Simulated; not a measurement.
The elements of this relaxed trial crystal are hidden behind letters.

```
lattice vectors (Å)
   2.9988    0.0000    0.0000
   0.0000    2.9988    0.0000
   0.0000    0.0000   19.4033
fractional positions
X 0.5000 0.0000 0.8212
X 0.5000 0.0000 0.0554
X 0.0000 0.5000 0.1788
X 0.0000 0.5000 0.9446
Z 0.0000 0.5000 0.7220
Z 0.5000 0.0000 0.2780
Z 0.0000 0.5000 0.3635
Z 0.5000 0.0000 0.6365
Z 0.0000 0.5000 0.5452
Z 0.5000 0.0000 0.4548
Q 0.5000 0.0000 0.9442
Q 0.0000 0.5000 0.0558
```

Theory: DFT PBE, scalar-relativistic, plane waves, PAW. Cutoff 420 eV, Γ-centred 10×10×2 mesh (12-atom cell), Gaussian smearing of 0.10 eV, no spin polarisation.

| Item | Value |
| --- | --- |
| Space group | P4/nmm (No. 129) |
| Conventional cell | a = 2.999 Å, c = 19.403 Å |
| Volume per atom | 14.54 Å³ |
| Density | 4.96 g/cm³ |
| Formation energy | −0.78 eV/atom |
| Gap on the 10×10×2 mesh of the 12-atom cell | 0 eV (a metal) |

Energies are uncorrected and count from the elements' standard states at the same level.

Task: X is an s-block element of period 3, Z is a d-block element of period 4 and Q is a p-block element of period 2. Which elements are they?

Result: X = Mg, Z = Zn, Q = O, so the formula is Mg2Zn3O. Density times volume gives a mean mass of 4.96 × 14.54/1.6605 = 43.4 u per atom, and this set has 43.5 u. Mg on its first site has 1 O at 2.39 Å, 4 Zn at 2.86 Å, 4 Mg at 3.00 Å and 4 Mg at 3.20 Å; Zn on its first site has 4 Zn at 2.69 Å, 4 Mg at 2.86 Å, 4 Zn at 3.00 Å and 1 Zn at 3.43 Å; O has 5 Mg at 2.12–2.16 Å and 1 Mg at 2.39 Å; 3 more sites not described. Other sets within the hints have nearly the same mass, so mass alone doesn't settle it; this one was computed.

A later test with randomly moved atoms ended 2 meV/atom lower, in C2/m at a loose tolerance, which is no clear verdict on its stability. Another cell of the same search, in P-3m1, lies 13 meV/atom lower, so this cell isn't the stable form at this level.

Wall times, where recorded: PBE single point (2 runs, 12 atoms), 19 to 20 s each; PBE cell relaxation (3 runs, 6 to 12 atoms), 23 s to 1.9 min each. They ran on one thread of Intel Xeon 6975P-C (Granite Rapids). Launch command: `dft run input.yaml --threads 1 --pin off --max-ram 2560MiB --backend cpu --events-out ev --progress --plain --runs-dir out`. Each time covers all that its run computed. The hosts were shared, and the program was a development build.
